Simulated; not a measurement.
Ribbons are cut from the relaxed ZnS monolayer (P-6m2, bond 2.24 Å, gap on the mesh 2.55 eV); N counts dimer lines (armchair) or zigzag chains, and the edge energy is per length, the mean of both edges over the sheet.

The calculation used DFT PBE, scalar-relativistic, plane waves, PAW.

Settings: cutoff 420 eV, Γ-centred mesh 1×1×14 on the computed 8-atom cell, Gaussian smearing of 0.05 eV; no spin polarisation.

Start (zigzag, N = 4):

```yaml
crystal:
  lattice:
    - [20.20000, 0.00000, 0.00000]
    - [0.00000, 9.30000, 0.00000]
    - [0.00000, 0.00000, 3.88609]
  atoms:
    - { symbol: Zn, position: [0.27786, 0.50000, 0.00000] }
    - { symbol: Zn, position: [0.44446, 0.50000, 0.50000] }
    - { symbol: Zn, position: [0.61107, 0.50000, 0.00000] }
    - { symbol: Zn, position: [0.77768, 0.50000, 0.50000] }
    - { symbol: S, position: [0.22232, 0.50000, 0.50000] }
    - { symbol: S, position: [0.38893, 0.50000, 0.00000] }
    - { symbol: S, position: [0.55554, 0.50000, 0.50000] }
    - { symbol: S, position: [0.72214, 0.50000, 0.00000] }
```

Task: Relax it.

Result: The free energy falls by 15 meV/atom.

```
edge energy (eV/Å)                                    : 0.319
period (Å)                                            : 3.961
gap on the mesh (eV)                                  : 0
highest filled level or Fermi level under vacuum (eV) : 4.76
```

Relaxed structure:
```
Zn S
1.0
    20.20000    0.00000    0.00000
     0.00000    9.30000    0.00000
     0.00000    0.00000    3.96066
Zn S
4 4
Direct
  0.27617 0.50000 0.00000
  0.44250 0.50000 0.50000
  0.60832 0.50000 0.00000
  0.77108 0.50000 0.50000
  0.22531 0.50000 0.50000
  0.39279 0.50000 0.00000
  0.55833 0.50000 0.50000
  0.72550 0.50000 0.00000
```

Edges run without spin may have a lower magnetic state.

It took 63 s on 4 threads of Intel(R) Xeon(R) Platinum 8488C (Sapphire Rapids), on a shared host, peak memory 1.2 GiB.